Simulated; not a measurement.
input.yaml

```yaml
crystal:
  lattice:
    - [4.2119511863, 0.0, 0.0]
    - [-2.1059755931, 3.6476567268, 0.0]
    - [0.0, 0.0, 13.7842078686]
  atoms:
    - { symbol: Sr, position: [0.0, 0.0, 0.0] }
    - { symbol: Sr, position: [1.0, 1.0, 0.5] }
    - { symbol: Sr, position: [0.3333333333, 0.6666666667, 0.25] }
    - { symbol: Sr, position: [0.6666666667, 0.3333333333, 0.75] }
hamiltonian:
  xc: pbe
  pseudopotentials:
    kind: paw
    paw:
      Sr: "pseudopotentials/Sr.paw"
basis:
  ecutwfc: 420
  fft_grid_basis: typed
kpoints:
  mp_grid: { grid: [11, 11, 3], shift: [0, 0, 0] }
magnetization:
  spin_polarized: false
scf:
  occupations: { method: fermi_dirac, width: 0.1 }
output:
  stress: true
```

and its output:

```
Engine: dft, x86_64-unknown-linux-gnu
Pseudopotentials: kind: paw
Pseudopotential: Sr, paw, valence charge 10, recommended cutoff 420 eV (normal) 
Functional definition: PBE
  parameter kappa = 0.804
  parameter beta = 0.06672455060314922
  exchange = pbe_x(kappa = kappa, mu = beta*pi^2/3)
  correlation = pbe_c(beta = beta)
Crystal: 4 atoms, lattice volume = 211.777 Å³
Basis set: ecut = 420 eV, 4133 PW (Γ)
Bands: 24, of which v1, the nominal top of the filled ones, is band 20 counted from 1 (19 counted from 0)
Symmetry: 24 space group operations
Space group: P63/mmc (ITA 194), of the structure as read, at distance tolerance 6.0e-5 Å
k-points: 32 of 363
Non-local potential: Sr, projectors of the file, l = 0: 3, l = 1: 2, l = 2: 2
PAW form: soft (Blöchl's): semilocal exchange-correlation on the pseudo side does not see the compensation charge
PAW one-centre angular grid: Sr, 110 points (default); XC on 64 Gauss nodes
Initial density: superposition of atomic densities (neutral atoms: chi_scale 0, normalization atom), corrected by the library's trained network
Initial wavefunctions: pseudopotential atomic-orbital guess
Functional: x = pbe(κ = 0.804, μ = 0.2195149727645171), c = pbe(β = 0.06672455060314922)
SCF iter   1: F=—  HF=-14176.951118 eV  |F-HF|=—  |Δ(HF+E_count)|=         —  Δρ=1.23e-3  dr2=6.70e-3  ethr=1.77e-3  ⟨swp⟩=10.3  Hψ=9349  notcnv=0
automatic band count: the SCF goes on with 28 bands, as 24 were too few: the levels above may hold too much charge
SCF iter   2: F=—  HF=-14176.952425 eV  |F-HF|=—  |Δ(HF+E_count)|=   1.31e-3  Δρ=8.41e-4  dr2=3.55e-3  ethr=1.68e-5  ⟨swp⟩=2.8  Hψ=1704  notcnv=0
SCF iter   3: F=—  HF=-14176.952159 eV  |F-HF|=—  |Δ(HF+E_count)|=   2.66e-4  Δρ=2.80e-4  dr2=2.84e-4  ethr=8.86e-6  ⟨swp⟩=1.1  Hψ=899  notcnv=0
SCF iter   4: F=—  HF=-14176.952095 eV  |F-HF|=—  |Δ(HF+E_count)|=   6.39e-5  Δρ=1.29e-4  dr2=1.60e-5  ethr=7.09e-7  ⟨swp⟩=1.7  Hψ=930  notcnv=0
SCF iter   5: F=—  HF=-14176.951857 eV  |F-HF|=—  |Δ(HF+E_count)|=   2.38e-4  Δρ=1.86e-5  dr2=8.30e-7  ethr=3.99e-8  ⟨swp⟩=2.9  Hψ=1613  notcnv=0
SCF iter   6: F=—  HF=-14176.951857 eV  |F-HF|=—  |Δ(HF+E_count)|=   1.12e-7  Δρ=5.83e-6  dr2=1.01e-7  ethr=2.50e-10  ⟨swp⟩=5.0  Hψ=3297  notcnv=0
SCF iter   7: F=-14176.951857 eV  HF=-14176.951857 eV  |F-HF|=8.11e-10  |Δ(HF+E_count)|=   3.00e-8  Δρ=8.80e-7  dr2=1.60e-9  ethr=2.50e-10  ⟨swp⟩=4.8  Hψ=3022  notcnv=0
SCF 1 converged in 7 iterations: F = -14176.951857 eV  dr2 = 1.60e-9
SCF converged after 7 iterations
Free energy (F): -14176.951857 eV
Harris-Foulkes:  -14176.951857 eV  (|F-HF|=8.11e-10)
Internal energy: -14176.777118 eV  (E = F + TS)
E sigma→0 (E₀):  -14176.864487 eV
Entropy (-TS):   -0.174740 eV (-43.685 meV/atom)
Fermi energy:    5.322388 eV
--- Per-component energies (eV) ---
  E_band       = -531.917808
  E_kinetic    = 967.415749
  E_local      = -3041.990215  (includes V_loc(G=0)·N_el)
  E_nonlocal   = 811.506921
  E_hartree    = 765.969297
  E_xc         = -685.625580
  E_vxc        = -637.959345  (∫ρ·V_xc dr)
  E_paw        = -10778.886631  (= ΣΔE_a)
  E_vpaw       = -162.829995  (= ΣTr[D̂ρ^β])
  E_aug_tail   = -0.000005  (compensation charges beyond the density's cutoff)
  E_ewald      = -2215.166655
  E_smearing   = -0.174740  (= −TS)
  E_closure    = -0.000000  (closes the sum)
  Σ components = -14176.951857   (vs F -14176.951857, Δ=0.00e0)
--- Stress (GPa, compression-positive) ---
        0.515085      -0.000000       0.000000
       -0.000000       0.515085       0.000000
        0.000000       0.000000       0.517025
  P = ⅓ Tr σ = 0.5157 GPa (5.157 kbar)
```

Run time: the PBE equation of state behind this (4 atoms in its input) took 16 s on one thread (processor not recorded). The program was a development build.
